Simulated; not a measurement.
InP built on the zincblende prototype, relaxed with r2SCAN. The symmetry is F-43m (No. 216, cubic); conventional cell a = 5.908 Å, 25.77 Å³ an atom. In has 4 P at 2.56 Å; P has 4 In at 2.56 Å.

The axes x, y and z are those of this cell:
```
In P
1.0
     0.00000    2.95379    2.95379
     2.95379    0.00000    2.95379
     2.95379    2.95379    0.00000
In P
1 1
Direct
  0.00000 0.00000 0.00000
  0.25000 0.25000 0.25000
```

Unstrained: With PBE the gap is 0.586 eV and direct, at Γ. The r2SCAN gap is direct at Γ: 1.026 eV. The HSE06 gap is direct at Γ: 1.357 eV. Meshes: PBE 8×8×8, r2SCAN 8×8×8, HSE06 6×6×6. Strains are changes of length per length, and xy shears are angles. After each strain the atoms were relaxed again with r2SCAN within the symmetry that the strain leaves, so tilts or polar shifts that break it weren't tested; points keep the names that they have in the unstrained zone. No spin polarisation and no zero-point or thermal motion.

**Question.** Apply isotropic +5.25 % on every length. How far does the gap move, against the unstrained cell?

**Answer.** PBE: gap 0.59 before, 0 after (eV); it has closed. r2SCAN: the gap goes from 1.026 to 0.136 eV (-0.890 eV); so small a gap is at the limit of these settings. HSE06: the gap goes from 1.357 to 0.405 eV (-0.952 eV). The r2SCAN energy rises by 113.9 meV an atom.

**Question.** Estimate what epitaxial +5.81 % in the xy plane, free normal strain -6.76 % does to the gap.

**Answer.** PBE: the gap goes from 0.586 to 0.020 eV (-0.566 eV); so small a gap is at the limit of these settings; with r2SCAN the top three valence levels at Γ, degenerate before, become 1+2 from the top over 484 meV. r2SCAN: the gap goes from 1.026 to 0.390 eV (-0.636 eV). HSE06: the gap goes from 1.357 to 0.686 eV (-0.671 eV). The r2SCAN energy rises by 44.8 meV an atom.

**Question.** One strain changed the r2SCAN stress by xx +0.02, yy +0.02, zz -0.01, xy +1.43 GPa (compression positive) and the gap by -0.113 eV (PBE), -0.122 eV (r2SCAN), -0.121 eV (HSE06). Which kind of strain was it, and roughly how large?

**Answer.** Xy shear, engineering strain (angle) -3.11 %. The pattern of the stress gives the kind; the size needs the stiffness, so it is an estimate.

Spin-orbit coupling is left out, which matters wherever the heavy atoms make up the band edges.

The meshes of the hybrids are coarse, so their gaps aren't converged to the digits shown.

The splittings at Γ are without spin-orbit coupling, which regroups them where it is of like size or larger.

Wall-clock times with 2 atoms in the input: PBE single point (4 runs), 0.83 to 2.8 s each; r2SCAN single point (4 runs), 2.1 to 5.7 s each; HSE06 single point (4 runs), 30 s to 1.9 min each. They ran on 4 threads of Intel Xeon at 2.5 GHz (Skylake/Cascade Lake), where recorded. Launch command of the longest: `dft run input.yaml --threads 4 --pin off --max-ram 4608MiB --backend cpu --events-out ev --progress --plain --runs-dir out`. This isn't a like-for-like benchmark. Some hosts were shared, so the times are rough. The program was a development build.
